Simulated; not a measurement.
# SrBRh: convergence with k mesh

The system is SrBRh.

```xyz
3
Lattice="3.0679 0.0000 0.0000 -1.5340 2.6569 0.0000 0.0000 0.0000 6.6079" Properties=species:S:1:pos:R:3 pbc="T T T"
Sr    0.0006    0.0486    3.3010
B    -0.0446   -0.0670   -0.0535
Rh    1.5652    0.9434    0.0350
```

The cell was built by a generator and needn't be a form met in nature.

The cell isn't the ideal one: atoms moved at random, drawn with an rms of 0.05 Å.

| Property | Result |
| --- | --- |
| Program | unnamed code |
| Task | convergence study |
| Functional | PBE |
| Potentials or basis | built-in PAW earlier set |
| Cutoff | 760 eV |
| Density cutoff | 3040 eV |
| k mesh | 3 × 3 × 2 |
| Occupations | gaussian, width 0.05 eV |
| Spin | no spin polarisation |

These are the settings of the first run; the series varies k mesh, with any setting tied to it.

Hardware: 2 threads of Arm Neoverse V1, on a shared host.

**Question.** The values tried are 3 × 3 × 2, 4 × 4 × 2, 5 × 5 × 2, 6 × 6 × 3, 7 × 7 × 3, 9 × 9 × 4, 11 × 11 × 5, 14 × 14 × 6, 16 × 16 × 7, loosest first. From which on does the pressure stay within 0.1 GPa of the tightest run that finished?

**Answer.** From 11 × 11 × 5 on.

```
     k mesh  energy less the tightest run, at zero smearing (meV/atom)  pressure (GPa)  largest force (eV/Å)  SCF cycles  CPU time (s)  peak memory (GiB)
  3 × 3 × 2                                                     -79.90           35.35                 7.161          12           3.7                0.3
  4 × 4 × 2                                                     -22.17           35.17                 5.211          19           9.1               0.32
  5 × 5 × 2                                                     -27.29           35.25                 6.617          11           9.1               0.33
  6 × 6 × 3                                                      28.08           36.69                 5.694          11            18               0.38
  7 × 7 × 3                                                      15.91           36.76                 6.135          11            24               0.42
  9 × 9 × 4                                                       0.85           36.14                 5.997          11            50               0.57
11 × 11 × 5                                                      -2.71           35.93                 6.046          11            96               0.81
14 × 14 × 6                                                       0.59           36.00                 6.079          11           180                1.3
16 × 16 × 7                                                       0.00           35.98                 6.061          11           280                1.8
```

Against the tightest run, the energy stays within 1 meV/atom from 14 × 14 × 6 on. Not settled before the last step: the largest force (to 0.005 eV/Å). Meshes of other sizes hit other points, so gaps and Fermi surfaces needn't settle smoothly. The tightest run that finished is the yardstick and may itself not be fully converged.
